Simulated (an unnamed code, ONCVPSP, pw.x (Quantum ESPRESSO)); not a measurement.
Al: does the ONCV potential hold in the solid?

- Element: Al (Z = 13)
- Generator: ONCVPSP 4.0.1.1 (patched build)
- Type: optimised norm-conserving Vanderbilt (ONCV)
- Functional: LDA (Perdew-Wang 92)
- Relativity: scalar-relativistic
- Frozen core: [Ne]
- Valence charge: 3
- Reference configuration: 3s2 3p1
- Partial waves: 3s: rc 1.75 bohr, ncon 4, nbas 8, qcut 4.4 1/bohr, local; 3p: rc 2.50 bohr, ncon 4, nbas 7, qcut 3.3 1/bohr, 2 projectors, debl 2.9 Ha; d scattering state at 0.36 Ha: rc 2.50 bohr, ncon 4, nbas 9, qcut 3.4 1/bohr, 3 projectors, debl 1.3 Ha
- Local potential: the s channel
- Core correction: Teter function fitted to the true core (icmod 2), fcfact 0.7

Crystal test: fcc Al in pw.x 7.5, no spin, 14³ k-points, Fermi–Dirac smearing 0.01 Ry, cutoffs 50/200 Ry. The reference is all-electron LAPW (unnamed code) with the same functional, mesh and smearing; V0 and B0 come from Birch–Murnaghan fits to the pressures at five volumes. Errors are pseudo minus all-electron; Δ is the rms difference of the E(V) curves that follow from these fits, minima aligned, over ±6 % about the mean V0. Mesh and smearing are coarse, so the numbers serve the comparison and aren't converged zero-temperature values; the lattice is a test structure that the element need not adopt.

| V (Å³/atom) | P all-electron (GPa) | P pseudo (GPa) |
| --- | --- | --- |
| 15.050 | 4.50 | 3.78 |
| 15.446 | 1.97 | 1.34 |
| 15.842 | -0.23 | -0.78 |
| 16.238 | -2.14 | -2.62 |
| 16.634 | -3.79 | -4.21 |

All-electron: a0 = 3.983 Å (V0 = 15.80 Å³/atom), B0 = 82.8 GPa.

Pseudopotential: mean pressure error (GPa): -0.56; a0 (Å): 3.974; a0 error (%): -0.23; B0 error (%): -0.4; Δ (meV/atom): 2.0.

**Question.** At the middle volume, how do free energy and pressure move when the wave cutoff is lowered (ecutrho kept at four times it)?

**Answer.**

```
cutoff (Ry)  shift of F (meV/atom)  shift of P (GPa)
         22                   +4.2             +0.07
         30                   +3.4             +0.06
         40                   +0.6             -0.01
```

The run at the middle volume (104 k-points, 6 iterations) took about 9.8 s on one core of a shared host (Neoverse-N1, 64 threads, 124 GiB, load 57).
